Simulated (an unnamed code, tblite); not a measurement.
# SrZn₂Se₃ with GFN2-xTB from a Python script

These are simulated results from tblite 0.8.0, not measurements. The cell was built from a prototype and was relaxed with r2SCAN in plane waves (unnamed code). It may be hypothetical. All runs are without spin polarisation.

Space group I4/mmm (No. 139), tetragonal; a = 4.172 Å, c = 16.152 Å in the conventional setting, 23.43 Å³ an atom. Sr is surrounded by 6 Se at 2.92–2.95 Å; Se is surrounded by 1 Zn at 2.43 Å and 1 Sr at 2.92 Å; Zn is surrounded by 2 Se at 2.43–2.73 Å; Se is surrounded by 2 Zn at 2.73 Å and 4 Sr at 2.95 Å.

tblite solves periodic systems at the zone centre alone, so the script builds a cluster of 2×2×1 conventional cells (48 atoms), which folds in a coarse mesh of k points.

The script, run.py:

```python
import json
from ase import Atoms
from ase.build import make_supercell
from ase.units import Bohr, GPa, Hartree
from tblite.interface import Calculator

atoms = Atoms(['Sr', 'Se', 'Zn', 'Se', 'Zn', 'Se'],
              cell=[[-2.08595716, 2.08595716, 8.07596025], [2.08595716, -2.08595716, 8.07596025], [2.08595716, 2.08595716, -8.07596025]],
              scaled_positions=[[0.0, 0.0, 0.0], [0.819509859, 0.819509859, 0.0], [0.331104941, 0.331104941, 0.0], [0.180490141, 0.180490141, 0.0], [0.668895059, 0.668895059, 0.0], [0.5, 0.5, 0.0]],
              pbc=True)
cluster = make_supercell(atoms, [[0, 2, 2], [2, 0, 2], [1, 1, 0]])
calc = Calculator('GFN2-xTB', cluster.numbers, cluster.positions / Bohr, lattice=cluster.cell[:] / Bohr, periodic=cluster.pbc)
calc.set('temperature', 0.02 / Hartree)
calc.set('max-iter', 150)
res = calc.singlepoint()
levels = res.get('orbital-energies') * Hartree
nv = round(res.get('orbital-occupations').sum() / 2)
cells = len(cluster) // len(atoms)
out = {'energy_per_cell': res.get('energy') * Hartree / cells, 'homo': levels[nv - 1], 'lumo': levels[nv],
       'stress': (-res.get('virial') * Hartree / cluster.get_volume() / GPa).tolist(), 'charges': res.get('charges')[:len(atoms)].tolist(), 'electrons': 2 * nv / cells}
json.dump(out, open('results.json', 'w'))
for key, value in out.items():
    print(key, value)
```

Command: `python run.py`.

The log:

```
------------------------------------------------------------
  cycle        total energy    energy error   density error
------------------------------------------------------------
      1     -78.15679754150  -7.8316809E+01   5.2971639E-01
      2     -76.95523208907   1.2015655E+00   6.4789879E-01
      3     -90.76019586054  -1.3804964E+01   4.9913730E-01
      4     -91.11817392096  -3.5797806E-01   2.5505744E-01
      5     -90.99388921907   1.2428470E-01   1.2139666E-01
      6     -91.23554897665  -2.4165976E-01   2.3533524E-01
      7     -91.40826212273  -1.7271315E-01   5.0501769E-02
      8     -91.41763806407  -9.3759413E-03   3.6926073E-02
      9     -91.42039182189  -2.7537578E-03   2.0893734E-02
     10     -91.41339146489   7.0003570E-03   4.7472812E-02
     11     -91.41542643673  -2.0349718E-03   4.3664703E-02
     12     -91.42641279612  -1.0986359E-02   2.0761648E-02
     13     -91.42691148983  -4.9869371E-04   1.3237002E-02
     14     -91.42763172435  -7.2023452E-04   7.9843468E-03
     15     -91.42766788853  -3.6164184E-05   6.9833524E-03
     16     -91.42762550286   4.2385673E-05   5.4136415E-03
     17     -91.42764255795  -1.7055091E-05   3.4149003E-03
     18     -91.42766966222  -2.7104270E-05   2.4372306E-03
     19     -91.42769140108  -2.1738866E-05   1.6774842E-03
     20     -91.42769812551  -6.7244311E-06   1.3900857E-03
     21     -91.42769894379  -8.1827983E-07   1.3531768E-03
     22     -91.42769888920   5.4591084E-08   1.3448881E-03
     23     -91.42770730874  -8.4195409E-06   8.4082476E-04
     24     -91.42771117092  -3.8621798E-06   3.8936107E-04
     25     -91.42771122125  -5.0324303E-08   3.6765473E-04
     26     -91.42771151481  -2.9355722E-07   3.0193172E-04
     27     -91.42771206042  -5.4561477E-07   8.6225733E-05
     28     -91.42771215802  -9.7598047E-08   8.7307650E-05
     29     -91.42771219815  -4.0131155E-08   4.9565189E-05
     30     -91.42771222288  -2.4733893E-08   2.8480252E-05
     31     -91.42771222313  -2.4623148E-10   2.8276065E-05
     32     -91.42771222174   1.3933033E-09   3.3133320E-05
     33     -91.42771223459  -1.2856319E-08   3.6554540E-05
     34     -91.42771223410   4.9672622E-10   3.7536072E-05
     35     -91.42771224121  -7.1174924E-09   3.4872677E-05
     36     -91.42771224856  -7.3489872E-09   2.6949600E-05
     37     -91.42771225611  -7.5507813E-09   1.4382994E-05
------------------------------------------------------------

energy_per_cell -310.9843464407334
homo -10.195741717207707
lumo -10.13042804873762
stress [[1.9144769498451064, 6.167502039529583e-08, -8.97254710151393e-07], [6.1675020461002e-08, 1.914476949853763, -8.972538826895299e-07], [-8.972547101344422e-07, -8.972538827611537e-07, -0.6016186993024192]]
charges [0.8211810559491634, -0.3896994242119281, 0.28796946398827883, -0.38972215423171574, 0.2879854741046353, -0.6177085535962847]
electrons 24.0
```

The cycle table is in hartree for the whole cluster, and the lines after it are in eV (the energy for one cell). The printed stress is in GPa and positive in compression, and the pressure is its mean diagonal.

GFN2-xTB gives a gap of 0.07 eV. On the same cell, plane-wave PBE (unnamed code, 8×8×8 k points and the special points) gives a level spacing of 0.01 eV, too small to call a gap and r2SCAN a gap of 0.53 eV; on shared hosts these took about 27 and 50 core-seconds on the 6-atom cell. Semilocal gaps usually lie below measured ones.

The same script was run on cells scaled at fixed shape and fractional coordinates:

```json
{"volume (Å³/atom)": "20.62", "energy (meV/atom)": "65.8", "pressure (GPa, positive in compression)": "7.46", "gap (eV)": "0.37"}
{"volume (Å³/atom)": "22.02", "energy (meV/atom)": "18.9", "pressure (GPa, positive in compression)": "3.47", "gap (eV)": "0.19"}
{"volume (Å³/atom)": "23.43", "energy (meV/atom)": "0.0", "pressure (GPa, positive in compression)": "1.08", "gap (eV)": "0.07"}
{"volume (Å³/atom)": "24.83", "energy (meV/atom)": "-22.8", "pressure (GPa, positive in compression)": "-0.88", "gap (eV)": "0.01"}
{"volume (Å³/atom)": "26.24", "energy (meV/atom)": "-8.8", "pressure (GPa, positive in compression)": "-2.27", "gap (eV)": "0.00"}
```

The pressure crosses zero near 24.2 Å³/atom, but the curve is too rough for a fit. Between some volumes the energy jumps against the pressure, likely to another self-consistent state.

xTB was fitted mostly to molecules, and a small cluster samples few k points, so gaps, pressures and kinks along a curve can be far from a solid's.

Spin-orbit coupling is left out.
